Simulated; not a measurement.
# Mo₃WSe₈: zone-centre modes

Level of theory: DFT PBE, scalar-relativistic, plane waves, PAW. Cutoff 420 eV, 12×12×1 k-points (Γ-centred), fixed occupations. No spin polarisation. Phonons by linear response, acoustic sum rule imposed.

The cell, relaxed at this level:
```yaml
crystal:
  lattice:
    - [3.32048, 0.00000, 0.00000]
    - [-1.66024, 2.87562, 0.00000]
    - [0.00000, 0.00000, 31.44148]
  atoms:
    - { symbol: Mo, position: [0.00000, 0.00000, 0.50000] }
    - { symbol: Mo, position: [0.00000, 0.00000, 0.25049] }
    - { symbol: Mo, position: [0.00000, 0.00000, 0.74951] }
    - { symbol: W, position: [0.00000, 0.00000, 0.00000] }
    - { symbol: Se, position: [0.33333, 0.66667, 0.05338] }
    - { symbol: Se, position: [0.33333, 0.66667, 0.55308] }
    - { symbol: Se, position: [0.66667, 0.33333, 0.19741] }
    - { symbol: Se, position: [0.66667, 0.33333, 0.69643] }
    - { symbol: Se, position: [0.66667, 0.33333, 0.30357] }
    - { symbol: Se, position: [0.66667, 0.33333, 0.80259] }
    - { symbol: Se, position: [0.33333, 0.66667, 0.94662] }
    - { symbol: Se, position: [0.33333, 0.66667, 0.44692] }
```

It was reached by relaxing an invented guess, and it needn't be the stable form of this composition. Spin–orbit coupling is left out, which matters for heavy elements. Modes under 40 cm⁻¹ are poorly fixed. No dispersion correction is applied, so modes and constants that involve weak contacts between layers, chains or molecules come out too soft.

Optical modes at Γ (transverse, no macroscopic field):
```csv
frequency (meV),degeneracy,IR intensity of the level ((D/Å)²/amu)
≈0,2,0.00
≈0,2,0.00
≈0,2,0.00
≈0,1,0.00
0.6,1,0.00
0.9,1,0.00
20.1,2,0.00
20.1,2,0.00
20.1,2,0.00
20.8,2,0.00
29.1,1,0.00
29.1,1,0.00
29.1,1,0.00
29.6,2,0.74
29.9,1,0.00
34.4,2,6.45
34.4,2,0.00
34.4,2,0.72
37.0,1,0.03
42.5,1,0.16
42.6,1,0.00
42.6,1,0.00
```

All 33 optical modes at Γ are real: no displacement of atoms at fixed cell lowers the energy to second order. Strains and modes at other wave vectors aren't tested by this run.

```
Electronic dielectric constant ε∞ (principal values) : 3.55, 13.64, 13.64
Static dielectric constant ε0 (principal values)     : 3.6, 14.0, 14.0
Refractive index √ε∞, mean                           : 3.21
Kohn–Sham gap on the mesh                            : 1.22 eV
Cost                                                 : 33 min on 4 threads of Intel(R) Xeon(R) Processor @ 2.50GHz (Skylake/Cascade Lake), with other jobs on the host, peak memory 5.5 GiB
```

Born effective charges (e):
```
       atom   Z*xx   Z*yy   Z*zz   mean
Mo (atom 1)  -1.76  -1.76  -0.37  -1.29
 W (atom 4)  -1.17  -1.17  -0.30  -0.88
Se (atom 5)   0.58   0.58   0.15   0.44
Se (atom 6)   0.88   0.88   0.18   0.65
Se (atom 8)   0.88   0.88   0.19   0.65
```

The modes are given without the long-range field that lifts LO modes in polar crystals.
